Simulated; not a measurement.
Theory: DFT PBE, scalar-relativistic, plane waves, PAW. All cells share a 420 eV cutoff and Γ-centred k meshes spaced at most about 0.3 Å⁻¹ (about 0.25 or finer for metals, 2π included). No spin polarisation.

Temperature and zero-point effects are left out.

Two forms of Li2Y2Sn were relaxed alike.

A.

```cif
data_structure
_symmetry_space_group_name_H-M 'P-6m2'
_symmetry_Int_Tables_number 187
_cell_length_a 4.4528
_cell_length_b 4.4528
_cell_length_c 8.0010
_cell_angle_alpha 90.000
_cell_angle_beta 90.000
_cell_angle_gamma 120.000
_cell_volume 137.39
loop_
_atom_site_label
_atom_site_type_symbol
_atom_site_symmetry_multiplicity
_atom_site_Wyckoff_symbol
_atom_site_fract_x
_atom_site_fract_y
_atom_site_fract_z
_atom_site_occupancy
Li1 Li 1 f 0.66667 0.33333 0.50000 1
Li2 Li 1 e 0.66667 0.33333 0.00000 1
Y1 Y 2 h 0.33333 0.66667 0.74061 1
Sn1 Sn 1 b 0.00000 0.00000 0.50000 1
```

B.

```cif
data_structure
_symmetry_space_group_name_H-M 'Cmmm'
_symmetry_Int_Tables_number 65
_cell_length_a 4.5277
_cell_length_b 15.2964
_cell_length_c 3.5170
_cell_angle_alpha 90.000
_cell_angle_beta 90.000
_cell_angle_gamma 90.000
_cell_volume 243.58
loop_
_atom_site_label
_atom_site_type_symbol
_atom_site_symmetry_multiplicity
_atom_site_Wyckoff_symbol
_atom_site_fract_x
_atom_site_fract_y
_atom_site_fract_z
_atom_site_occupancy
Li1 Li 4 i 0.00000 0.20190 0.00000 1
Y1 Y 4 j 0.50000 0.11025 0.50000 1
Sn1 Sn 2 a 0.00000 0.00000 0.00000 1
```

Question: Which would you expect to be lower, and how large is the difference?

Answer: B is lower, by 112 meV/atom. A has space group P-6m2 (No. 187), 27.5 Å³/atom and no gap on its mesh; B has space group Cmmm (No. 65), 24.4 Å³/atom and no gap. Counting all near atoms (those within 1.25 times the shortest distance at each site; a plus sign parts nearer from farther groups; a slash parts the counts of unlike sites), A has Li 6+2/3+6, Y 9+1, Sn 3+6 and B has Li 2+7, Y 13, Sn 12. The denser one is the lower, and pressure would at first widen the difference. In A, Li on its first site is surrounded by 3 Sn at 2.57 Å and 6 Y at 3.21 Å; around Y lie 3 Sn at 3.21 Å, 6 Li at 3.21–3.30 Å, 1 Y at 3.85 Å and 1 Y at 4.15 Å; around Sn lie 3 Li at 2.57 Å and 6 Y at 3.21 Å; 1 more site not described. In B, around Li lie 2 Li at 2.70 Å, 1 Sn at 3.09 Å, 6 Y at 3.19–3.37 Å and 2 Li at 3.52 Å; Y has 6 Li at 3.19–3.37 Å, 4 Sn at 3.33 Å and 3 Y at 3.37–3.52 Å; Sn is surrounded by 2 Li at 3.09 Å, 8 Y at 3.33 Å and 2 Sn at 3.52 Å. Both come from invented guesses. The lowest form computed isn't among them: it has space group P4/mbm (No. 127), 23.4 Å³/atom and lies 55 meV/atom below the best shown.

Cells relaxed within their symmetry can be saddle points. Some candidate types were left out of the draw beforehand, so a known form may be missing.
